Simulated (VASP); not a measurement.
# MnO (F-43m) in VASP: single point with PBEsol+U

Aim: the single point of MnO with PBEsol+U.

Program: VASP 6.6.1. These are calculated values, not measurements. Logs are shortened: lines on timing, memory, paths and dates and some standing lists are left out, and cuts for length are marked.

## Step 1: The crystal as given

Symmetry: F-43m, No. 216, cubic system. The conventional cell has a = 4.873 Å, b = 4.873 Å, c = 4.873 Å, α = 90.00°, β = 90.00°, γ = 90.00°. Around Mn (site symmetry -43m) lie 4 O at 2.11 Å. O (site symmetry -43m) is surrounded by 4 Mn at 2.11 Å.

Measurements of this composition are mostly on another form, of space group No. 225.

## Step 2: Single point, PBEsol+U

INCAR reads:

```
SYSTEM = MnO
  PREC = Accurate
  ENCUT = 520
  EDIFF = 1E-6
  ISMEAR = 0
  SIGMA = 0.05
  LREAL = .False.
  LASPH = .True.
  NELM = 150
  ALGO = Normal
  ISIF = 2
  LWAVE = .False.
  LCHARG = .False.
  LMAXMIX = 4
  LDAU = .True.
  LDAUTYPE = 2
  LDAUL = 2 -1
  LDAUU = 5 0
  LDAUJ = 0 0
  LDAUPRINT = 1
  GGA = PS
  NBANDS = 16
```

KPOINTS reads:

```
regular mesh
0
Gamma
  7 7 7
  0 0 0
```

POSCAR reads:

```
MnO
1.0
    0.0000000000      2.4365134300      2.4365134300
    2.4365134300      0.0000000000      2.4365134300
    2.4365134300      2.4365134300      0.0000000000
Mn O
1 1
Direct
    0.0000000000      0.0000000000      0.0000000000
    0.2500000000      0.2500000000      0.2500000000
```

Potentials or basis: VASP PAW PBE potentials, release 64 (Mn_pv, O).

Started as:

```
$ cat potpaw_PBE.64/Mn_pv/POTCAR potpaw_PBE.64/O/POTCAR > POTCAR
$ mpirun -np 1 vasp_std > vasp.out
```

OUTCAR:

```text
SYSTEM = MnO
   PREC = Accurate
   ENCUT = 520
   EDIFF = 1E-6
   ISMEAR = 0
   LREAL = .False.
   LASPH = .True.
   NELM = 150
   ISIF = 2
   GGA = PS

 ion  position               nearest neighbor table
   1  0.000  0.000  0.000-   2 2.11   2 2.11   2 2.11   2 2.11
   2  0.250  0.250  0.250-   1 2.11   1 2.11   1 2.11   1 2.11

  LATTYP: Found a face centered cubic cell.
 ALAT       =     4.8730268600

  Lattice vectors:

 A1 = (   0.0000000000,   2.4365134300,   2.4365134300)
 A2 = (   2.4365134300,   0.0000000000,   2.4365134300)
 A3 = (   2.4365134300,   2.4365134300,   0.0000000000)

Analysis of symmetry for initial positions (statically):
=====================================================================
 Subroutine PRICEL returns:
 Original cell was already a primitive cell.

 Routine SETGRP: Setting up the symmetry group for a
 face centered cubic supercell.

 Subroutine GETGRP returns: Found 24 space group operations
 (whereof 24 operations were pure point group operations)
 out of a pool of 48 trial point group operations.

The static configuration has the point symmetry T_d .

Analysis of symmetry for dynamics (positions and initial velocities):
=====================================================================
 Subroutine PRICEL returns:
 Original cell was already a primitive cell.

 Routine SETGRP: Setting up the symmetry group for a
 face centered cubic supercell.

 Subroutine GETGRP returns: Found 24 space group operations
 (whereof 24 operations were pure point group operations)
 out of a pool of 48 trial point group operations.

The dynamic configuration has the point symmetry T_d .

 Subroutine INISYM returns: Found 24 space group operations
 (whereof 24 operations are pure point group operations),
 and found     1 'primitive' translations

----------------------------------------------------------------------------------------

                                     Primitive cell

[... 137 lines left out ...]
  0.0000 -0.0000 -0.0000  0.2141  0.0000
  0.0000  0.0000 -0.0000  0.0000  0.9258

spin component  2

  0.2141  0.0000  0.0000  0.0000  0.0000
  0.0000  0.2141 -0.0000 -0.0000  0.0000
  0.0000 -0.0000  0.9258 -0.0000 -0.0000
  0.0000 -0.0000 -0.0000  0.2141  0.0000
  0.0000  0.0000 -0.0000  0.0000  0.9258

 occupancies and eigenvectors

  o =  0.2141  v =  0.0000 -0.9999 -0.0000  0.0164 -0.0000  0.0000  0.0000  0.0000  0.0000  0.0000      0.0000  0.0000  0.0000  0.0000  0.0000  0.0000  0.0000  0.0000  0.0000  0.0000
  o =  0.2141  v =  0.0000  0.0000  0.0000  0.0000  0.0000  0.0000 -0.9999 -0.0000  0.0164 -0.0000      0.0000  0.0000  0.0000  0.0000  0.0000  0.0000  0.0000  0.0000  0.0000  0.0000
  o =  0.2141  v =  1.0000  0.0000  0.0000  0.0000  0.0000  0.0000  0.0000  0.0000  0.0000  0.0000      0.0000  0.0000  0.0000  0.0000  0.0000  0.0000  0.0000  0.0000  0.0000  0.0000
  o =  0.2141  v =  0.0000  0.0000  0.0000  0.0000  0.0000  1.0000  0.0000  0.0000  0.0000  0.0000      0.0000  0.0000  0.0000  0.0000  0.0000  0.0000  0.0000  0.0000  0.0000  0.0000
  o =  0.2141  v =  0.0000  0.0164  0.0000  0.9999 -0.0000  0.0000  0.0000  0.0000  0.0000  0.0000      0.0000  0.0000  0.0000  0.0000  0.0000  0.0000  0.0000  0.0000  0.0000  0.0000
  o =  0.2141  v =  0.0000  0.0000  0.0000  0.0000  0.0000  0.0000  0.0164  0.0000  0.9999 -0.0000      0.0000  0.0000  0.0000  0.0000  0.0000  0.0000  0.0000  0.0000  0.0000  0.0000
  o =  0.9258  v =  0.0000  0.0000  0.0000  0.0000  0.0000  0.0000 -0.0000  0.9988 -0.0000 -0.0492      0.0000  0.0000  0.0000  0.0000  0.0000  0.0000  0.0000  0.0000  0.0000  0.0000
  o =  0.9258  v =  0.0000 -0.0000  0.9988 -0.0000 -0.0492  0.0000  0.0000  0.0000  0.0000  0.0000      0.0000  0.0000  0.0000  0.0000  0.0000  0.0000  0.0000  0.0000  0.0000  0.0000
  o =  0.9258  v =  0.0000  0.0000  0.0000  0.0000  0.0000  0.0000  0.0000 -0.0492 -0.0000 -0.9988      0.0000  0.0000  0.0000  0.0000  0.0000  0.0000  0.0000  0.0000  0.0000  0.0000
  o =  0.9258  v =  0.0000  0.0000 -0.0492 -0.0000 -0.9988  0.0000  0.0000  0.0000  0.0000  0.0000      0.0000  0.0000  0.0000  0.0000  0.0000  0.0000  0.0000  0.0000  0.0000  0.0000

 number of electron      19.0000005 magnetization

 Free energy of the ion-electron system (eV)
  ---------------------------------------------------
  ext. energy  EPLUGINS =         0.00000000
  ---------------------------------------------------
  free energy    TOTEN  =       -11.05329393 eV

  energy without entropy =      -11.04924892  energy(sigma->0) =      -11.05127143

 E-fermi :   4.4270     XC(G=0): -10.5455

 val. band max:        4.4168077493   @ k =   0.1429   0.0000   0.0000
 cond. band min:       4.4334380513   @ k =  -0.4286   0.1429   0.0000
 fundamental gap:      0.0166303020
 Fermi energy:         4.4269977824

 k-point     1 :       0.0000    0.0000    0.0000
  band No.  band energies     occupation
      1     -44.1349      2.00000
      2     -44.1349      2.00000
      3     -44.1348      2.00000
      4     -14.8099      2.00000
      5      -0.4367      2.00000
      6      -0.4367      2.00000
[... 357 lines left out ...]
      3     -44.1429      2.00000
      4     -14.2996      2.00000
      5      -1.5320      2.00000
      6      -0.9594      2.00000
[... 8 lines left out ...]
     15      12.6270      0.00000
     16      14.7835      0.00000

------------------------ aborting loop because EDIFF is reached ----------------------------------------

  FORCE on cell =-STRESS in cart. coord.  units (eV):
  Direction    XX          YY          ZZ          XY          YZ          ZX
  --------------------------------------------------------------------------------------
  -------------------------------------------------------------------------------------
  Total       -5.6233877     -5.6233877     -5.6233877      0.0000000     -0.0000000      0.0000000
  in kB     -311.4384153   -311.4384153   -311.4384153      0.0000000     -0.0000000      0.0000000
  external PRESSURE =    -311.4384153 kB  Pullay stress =       0.0000000 kB

 VOLUME and BASIS-vectors are now :
 -----------------------------------------------------------------------------
  energy-cutoff  :      520.00
  volume of cell :       28.93
      direct lattice vectors                 reciprocal lattice vectors
     0.000000000  2.436513430  2.436513430    -0.205211264  0.205211264  0.205211264
     2.436513430  0.000000000  2.436513430     0.205211264 -0.205211264  0.205211264
     2.436513430  2.436513430  0.000000000     0.205211264  0.205211264 -0.205211264

 POSITION                                       TOTAL-FORCE (eV/Angst)
 -----------------------------------------------------------------------------------
      0.00000      0.00000      0.00000         0.000000      0.000000      0.000000
      1.21826      1.21826      1.21826        -0.000000     -0.000000     -0.000000
 -----------------------------------------------------------------------------------
    total drift:                               -0.000000     -0.000000     -0.000000

  FREE ENERGIE OF THE ION-ELECTRON SYSTEM (eV)
  ---------------------------------------------------
  free  energy   TOTEN  =       -11.0532939330 eV

  energy  without entropy=      -11.0492489238  energy(sigma->0) =      -11.05127143
```

OSZICAR:

```text
N       E                     dE             d eps       ncg     rms          rms(c)
DAV:   1     0.166801330200E+03    0.16680E+03   -0.11001E+04   640   0.129E+03
DAV:   2    -0.415339892448E+01   -0.17095E+03   -0.16381E+03   720   0.360E+02
DAV:   3    -0.122471131851E+02   -0.80937E+01   -0.80343E+01   704   0.865E+01
DAV:   4    -0.123222778531E+02   -0.75165E-01   -0.75152E-01   752   0.892E+00
DAV:   5    -0.123233817552E+02   -0.11039E-02   -0.11039E-02   712   0.105E+00    0.159E+01
DAV:   6    -0.160433170667E+02   -0.37199E+01   -0.40028E+01   720   0.731E+01    0.314E+01
DAV:   7    -0.960577234095E+01    0.64375E+01   -0.41648E+01   664   0.637E+01    0.597E+00
DAV:   8    -0.996560578592E+01   -0.35983E+00   -0.13635E+00   656   0.849E+00    0.555E+00
DAV:   9    -0.104727853423E+02   -0.50718E+00   -0.37267E-01   688   0.523E+00    0.381E+00
DAV:  10    -0.110759920210E+02   -0.60321E+00   -0.48895E-01   744   0.738E+00    0.219E+00
DAV:  11    -0.110600053275E+02    0.15987E-01   -0.16462E-01   656   0.344E+00    0.955E-01
DAV:  12    -0.110531778338E+02    0.68275E-02   -0.18978E-02   672   0.134E+00    0.265E-01
DAV:  13    -0.110531232926E+02    0.54541E-04   -0.34235E-03   760   0.498E-01    0.999E-02
DAV:  14    -0.110532724229E+02   -0.14913E-03   -0.29517E-04   656   0.207E-01    0.371E-02
DAV:  15    -0.110532959925E+02   -0.23570E-04   -0.97535E-05   752   0.111E-01    0.257E-02
DAV:  16    -0.110532946417E+02    0.13508E-05   -0.14179E-05   688   0.404E-02    0.114E-02
DAV:  17    -0.110532939330E+02    0.70865E-06   -0.15684E-06   544   0.956E-03
   1 F= -.11053294E+02 E0= -.11051271E+02  d E =-.404501E-02
```

stdout:

```text
POSCAR found type information on POSCAR MnO
 POSCAR found :  2 types and       2 ions
 scaLAPACK will be used
 -----------------------------------------------------------------------------
|                                                                             |
|                                                                             |
|     You enforced a specific xc type in the INCAR file but a different       |
|     I HOPE YOU KNOW WHAT YOU ARE DOING!                                     |
|                                                                             |
 -----------------------------------------------------------------------------

 LDA part: xc-table for (Slater+PW92), standard interpolation
 POSCAR, INCAR and KPOINTS ok, starting setup
 FFT: planning ... GRIDC
 FFT: planning ... GRID_SOFT
 FFT: planning ... GRID
 WAVECAR not read
 entering main loop
```

It took 22 s on 1 thread of AMD EPYC 7R43 (Zen 3), shared host; peak memory 0.12 GiB.

Results:

```
Free energy            : -11.0533 eV
Pressure               : -31.1 GPa
Band gap on the k mesh : none (metal or under the smearing width)
```

Levels at points of the mesh, in eV from the Fermi level:
```tsv
k point	band 5	band 6	band 7	band 8	band 9	band 10	band 11	band 12	band 13	band 14
(0.00, 0.00, 0.00)	-4.86	-4.86	-4.86	-2.90	-2.90	-0.78	1.99	1.99	1.99	12.40
```

Eigenvalues of the final occupation matrices:
| site | spin | trace | eigenvalues |
| --- | --- | --- | --- |
| site 1 d | 1 | 2.49 | 0.21 0.21 0.21 0.93 0.93 |
| site 1 d | 2 | 2.49 | 0.21 0.21 0.21 0.93 0.93 |

Caveat: the pressure on the cell as given is tens of GPa; the PAW data sets were made with another functional, which shifts forces and pressure a little; an odd number of electrons without spin polarisation forces a metal; a magnetic or distorted state may lie lower; the run has no spin polarisation; U without spin polarisation on a metal has little footing. Spin polarisation is off, so any magnetic state and its effect on volume and gap are missing.
